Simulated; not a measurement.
Relaxing ruthenium (fcc)

All numbers below come from DFT, revPBE, plane waves (420 eV) with PAW, scalar-relativistic. The PAW files were generated under PBE, with cores re-solved for the functional.

k-point mesh 14×14×14, Fermi-Dirac smearing 0.1 eV, no spin polarisation. Cell and atoms relax.

Starting structure:

```
CELL_PARAMETERS angstrom
0.00000 1.89243 1.89243
1.89243 0.00000 1.89243
1.89243 1.89243 0.00000
ATOMIC_POSITIONS crystal
Ru 0.00000 0.00000 0.00000
```

Problem. What cell does the relaxation end in?

Solution. Fm-3m with a = 3.825 Å; 14.00 Å³ per atom against 13.55 at the start (3.3 %).

Problem. How much energy does the relaxation gain?

Solution. 13.5 meV per atom.

Timing: the revPBE relaxation behind this needed 3 s of wall time on 2 threads of Arm Neoverse V1. The host was shared, so the time is rough. The program was a development build.
